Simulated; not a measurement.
**Structure optimisation: lead, A15**

Method: DFT, revPBE, plane waves (420 eV) with PAW, scalar-relativistic. The PAW files were generated under PBE, with cores re-solved for the functional.

k-point mesh 4×4×4, Fermi-Dirac smearing 0.1 eV, no spin polarisation. Cell and atoms relax.

Starting structure:

```xyz
8
Lattice="6.2372 0.0000 0.0000 0.0000 6.2372 0.0000 0.0000 0.0000 6.2372" Properties=species:S:1:pos:R:3 pbc="T T T"
Pb    0.0000    0.0000    0.0000
Pb    3.1186    3.1186    3.1186
Pb    1.5593    0.0000    3.1186
Pb    4.6779    0.0000    3.1186
Pb    3.1186    1.5593    0.0000
Pb    3.1186    4.6779    0.0000
Pb    0.0000    3.1186    1.5593
Pb    0.0000    3.1186    4.6779
```

Q: What cell does the relaxation end in?

A: Pm-3n with a = 6.471 Å; 33.87 Å³ per atom against 30.33 at the start (11.7 %).

Q: How much energy does the relaxation gain?

A: 48.9 meV per atom.

Path of the relaxation (the plane waves are chosen anew near the end, which can shift the energy a little):

```tsv
step	E − E(final) (meV/atom)	V (Å³/atom)	P (GPa)	max force (eV/Å)
0	48.95	30.331	4.91	0.000
1	2.69	34.731	-0.80	0.000
2	0.52	34.039	-0.16	0.000
3	0.42	33.874	0.01	0.000
4	0.00	33.874	0.00	0.000
```

Cost: the revPBE relaxation behind this (8 atoms in its input) needed 13 s of wall time on 4 threads of Arm Neoverse V1, with a peak memory of 0.78 GiB. The command was `dft run input.yaml --threads 4 --pin off --max-ram 8192MiB --backend cpu --events-out ev --progress --plain --runs-dir out`. The host was shared with other jobs. The program was a development build.
